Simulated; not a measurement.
Level of theory: DFT PBE, scalar-relativistic, plane waves, PAW. Settings: cutoff 420 eV, Γ-centred meshes spaced at most about 0.3 Å⁻¹, and about 0.25 Å⁻¹ or finer for metals (2π included), Gaussian smearing. Spin is collinear.

All energies are static (0 K, no zero-point motion).

Two forms of EuNbTe₄ were relaxed alike.

A. (parallel moments up to 7.1 μB)

```
CELL_PARAMETERS angstrom
8.16686 0.00000 0.00000
-4.08343 7.07271 0.00000
0.00000 0.00000 3.69906
ATOMIC_POSITIONS crystal
Eu 0.66667 0.33333 0.00000
Nb 0.00000 0.00000 0.00000
Te 0.33333 0.66667 0.00000
Te 0.70236 0.85118 0.50000
Te 0.14882 0.85118 0.50000
Te 0.14882 0.29764 0.50000
```

B. (opposed, unequal moments (Eu +6.6, Nb -1.2 μB) on the magnetic atoms; signs in the order of the file + − 0 0 0 0)

```
CELL_PARAMETERS angstrom
-3.41310 3.41310 3.55255
3.41310 -3.41310 3.55255
3.41310 3.41310 -3.55255
ATOMIC_POSITIONS crystal
Eu 0.50000 0.50000 0.00000
Nb 0.00000 0.00000 0.00000
Te 0.90537 0.40537 0.81075
Te 0.59463 0.09463 0.18925
Te 0.09463 0.90537 0.50000
Te 0.40537 0.59463 0.50000
```

Question: Which form is favoured at zero pressure, and by what margin per atom?

Answer: B is lower, by 0.38 eV/atom. A has space group P-6m2 (No. 187), 35.6 Å³/atom and no gap on its mesh; B has space group I422 (No. 97), 27.6 Å³/atom and no gap. Counting Te atoms around Eu and Nb (those within 1.25 times the shortest such distance or 1.15 times the sum of covalent radii; the shortest distance is added where it is long for a bond), A has Eu 15 from 4.5 Å, Nb 6 and B has Eu 8, Nb 8. B holds Te–Te pairs (shortest 3.00 Å); in A the shortest Te–Te distance is 3.20 Å, near bonding range too. Their magnetic states differ too, which can make part of the margin. The denser one is the lower, and pressure would at first widen the difference. Both come from invented guesses.

Spin–orbit coupling, which can matter for Te, is left out. In such compounds of Eu a zero gap at this level may well be an artefact, since no Hubbard U is applied. The magnetic state reached may not be the lowest. Cells relaxed within their symmetry can be saddle points. Some candidate types were left out of the draw beforehand, so a known form may be missing.
